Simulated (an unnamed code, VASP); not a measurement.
# Mn: VASP beside the unnamed code

```xyz
1
Lattice="-1.3745 1.3745 1.3745 1.3745 -1.3745 1.3745 1.3745 1.3745 -1.3745" Properties=species:S:1:pos:R:3 pbc="T T T"
Mn    0.0000    0.0000    0.0000
```

Alike in both runs: functional PBEsol; k mesh 28 × 28 × 28; occupations gaussian, width 0.1 eV; no spin polarisation.

The unnamed code relaxed the structure, and its values are those at the end. VASP's run is a single point on that final structure, the one shown.

|  | VASP | unnamed code |
| --- | --- | --- |
| version | VASP 6.6.1 | unnamed code |
| potentials or method | VASP PAW PBE potentials, release 64 (Mn_pv) | scalar-relativistic, plane waves, PAW |
| plane-wave cutoff (eV) | 520 | 420 |
| valence electrons in the cell | 13 | 15 |

```csv
,VASP,unnamed code,unnamed code less VASP
gap on the k mesh at the Fermi level (eV),none,none,-
pressure (GPa),-0.1,0.0,+0.11
```

A gap of «none» marks a metal or a gap that the smearing closes. With one functional, cell and mesh, what is left measures potentials, basis and numerics. The two sets of potentials don't hold the same shells in valence.

Caveats: the PAW data sets were made with another functional, which shifts forces and pressure a little (VASP); the run has no spin polarisation. Spin polarisation is off, so any magnetic state and its effect on volume and gap are missing.
